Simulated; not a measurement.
The cell is AlGa3N4, ordered on the zincblende lattice (Amm2) with 8 atoms a cell; cell and atoms were relaxed with r2SCAN. The symmetry is Amm2 (No. 38, orthorhombic); a = 3.159 Å, b = 6.317 Å, c = 8.927 Å in the conventional setting, 11.13 Å³ an atom. Around Al lie 4 N at 1.89–1.91 Å; around Ga lie 4 N at 1.94–1.96 Å; around Ga lie 4 N at 1.94–1.95 Å; around N lie 2 Al at 1.91 Å and 2 Ga at 1.96 Å; around N lie 1 Al at 1.89 Å and 3 Ga at 1.95 Å; around N lie 4 Ga at 1.94 Å.

```
Al Ga N
1.0
     3.15870    0.00000    0.00000
     0.00000    3.15875    4.46350
     0.00000   -3.15875    4.46350
Al Ga N
1 3 4
Direct
  0.00000 0.00034 0.00034
  0.50000 0.00046 0.49960
  0.50000 0.49960 0.00046
  0.00000 0.49965 0.49965
  0.50000 0.11972 0.11972
  0.00000 0.12244 0.63289
  0.00000 0.63289 0.12244
  0.50000 0.62489 0.62489
```

The questions ask for values computed with a plane-wave code on this geometry. Simulation only: non-magnetic, and no claim that this is the phase found in nature.

Question: Is there a gap with PBE, and of what kind?

Answer: With PBE the gap is 2.24 eV and direct, at Γ.

Question: How does the gap change from PBE to PBE+SOC (8×6×6)?

Answer: PBE+SOC gives a direct gap of 2.24 eV at Γ. The gap differs by 0.00 eV from PBE's.

Question: What does r2SCAN give for the gap (8×6×6 mesh)?

Answer: The r2SCAN gap is direct at Γ: 2.69 eV. The gap differs by +0.45 eV from PBE's.

Only the levels marked +SOC include spin-orbit coupling.

Set aside, since their points miss a band edge that the other levels read or their mesh is too coarse: HSE06, PBE0.

Run times: 5 timed runs behind this (inputs of 8 atoms) took 11 to 58 s of wall time each (median 18 s), on 2 threads of AMD EPYC 7R13 (Zen 3), plus one NVIDIA H100 GPU for one of the runs. Among them: PBE band structure, 14 s on 2 threads; r2SCAN single point, 18 s on 2 threads; r2SCAN relaxation, 43 s on 2 threads; PBE relaxation, 58 s on 2 threads. Each time covers all that its run computed. The hosts were shared, so the times are rough. The program was a development build.
